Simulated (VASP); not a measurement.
The system is InGaN2.

```
In Ga N
1.0
     3.36477    0.00000    0.00000
    -1.68239    2.91398    0.00000
     0.00000    0.00000    5.47867
In Ga N
1 1 2
Direct
  0.66667 0.33333 0.49908
  0.33333 0.66667 0.99908
  0.66667 0.33333 0.87592
  0.33333 0.66667 0.37592
```

The cell comes from a database or a generator and needn't be the stable form of this composition.

```yaml
Program: VASP 6.6.1
Task: relaxation of cell and atoms
Functional: PBEsol
Potentials_or_basis: VASP PAW PBE potentials, release 64 (In_d, Ga_d, N)
Cutoff: 600 eV
k_mesh: 4 × 4 × 2
Occupations: gaussian, width 0.02 eV
Spin: no spin polarisation
```

At the start: pressure 2.0 GPa; volume 13.43 Å³/atom.

**Question.** Where does the relaxation end?

**Answer.** Over 13 steps the energy falls by 73.1 meV/atom and the volume is 13.38 Å³/atom (-0.4 %); space group P3m1 (No. 156, to 0.05 Å).

The path:
| step | energy change (eV) | largest force (eV/Å) | pressure (GPa) | volume (Å³) |
| --- | --- | --- | --- | --- |
| 1 | 0.0000 | 2.3615 | 2.02 | 53.72 |
| 2 | -0.2655 | 0.3554 | -3.80 | 55.04 |
| 3 | -0.2660 | 0.3414 | -3.65 | 54.99 |
| 4 | -0.2799 | 0.3077 | 2.65 | 52.71 |
| 5 | -0.2876 | 0.2662 | 0.15 | 53.54 |
| 6 | -0.2915 | 0.1186 | 0.16 | 53.45 |
| 7 | -0.2915 | 0.1076 | 0.15 | 53.46 |
| 8 | -0.2923 | 0.0523 | -0.09 | 53.53 |
| 9 | -0.2924 | 0.0433 | -0.16 | 53.55 |
| 10 | -0.2926 | 0.0109 | 0.06 | 53.48 |
| 11 | -0.2926 | 0.0074 | 0.03 | 53.49 |
| 12 | -0.2926 | 0.0073 | 0.02 | 53.49 |
| 13 | -0.2926 | 0.0043 | -0.01 | 53.50 |

Final structure:
```
In Ga N
1.0
     3.35510    0.00000    0.00000
    -1.67755    2.90560    0.00000
     0.00000    0.00000    5.48805
In Ga N
1 1 2
Direct
  0.66667 0.33333 0.50059
  0.33333 0.66667 0.00193
  0.66667 0.33333 0.89578
  0.33333 0.66667 0.35170
```

Caveat: the k mesh is coarse (spacing up to 0.57 Å⁻¹), so the values aren't converged; the PAW data sets were made with another functional, which shifts forces and pressure a little.

Run time: the PBEsol cell relaxation behind this (4 atoms in its input) took 2.2 min of wall time on one MPI rank of Intel Xeon Platinum 8375C (Ice Lake). The command was `mpirun -np 1 vasp_std > vasp.out`. The host was shared with other jobs.
